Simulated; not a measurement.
# Notes on ZrZn$_{2}$

```xyz
6
Lattice="0.0000 3.5452 3.5452 3.5452 0.0000 3.5452 3.5452 3.5452 0.0000" Properties=species:S:1:pos:R:3 pbc="T T T"
Zr    0.0000    0.0000    0.0000
Zr    1.7726    1.7726    1.7726
Zn    4.4315    4.4315    4.4315
Zn    4.4315    2.6589    2.6589
Zn    2.6589    2.6589    4.4315
Zn    2.6589    4.4315    2.6589
```

Method: r2SCAN, no spin polarisation; PAW, plane waves to 500 eV, 8×8×8 Γ-centred mesh, cold occupations (width 0.0329 eV), atoms fixed.

Question: Give the Bader charges.

Answer: Bader charges in e: Zr +1.18, Zn -0.59. In the mean Zr gives up most and Zn takes most.

Question: Is there a gap?

Answer: It is a metal, with about 6.9 states/eV a cell as the mean within 0.25 eV of the Fermi level, mostly Zr d (75 %).

Question: What is the formation energy?

Answer: -0.26 eV an atom against the elements' usual phases (free molecules for gases, crystals otherwise, with no correction for O₂ or N₂), so it is bound against them; other compounds may still compete. Relaxing would lower it.

Question: What does the stress say?

Answer: The pressure is 14.7 GPa (compression positive), so with the atoms held at these fractions the cell would first expand.

Question: Are the atoms at rest?

Answer: The forces vanish by the symmetry of the sites.

Question: Describe some of the short contacts.

Answer: Zn–Zn at 2.51 Å: least valence density 0.30 e/Å³ and ELF 0.28 there. Zr–Zn at 2.94 Å: least valence density 0.21 e/Å³ and ELF 0.25 there. Zr–Zr at 3.07 Å: least valence density 0.18 e/Å³ and ELF 0.18 there. These are pseudo-fields; inside the PAW spheres they differ from the all-electron ones.

Origin: a known structure type with other elements, at an estimated volume, so it need not be a known compound. Caveats: many states at the Fermi level without spin polarisation, so a magnetic state may lie lower.

The run behind this (6 atoms in its input) took 79 s on one thread (processor not recorded). The program was a development build.
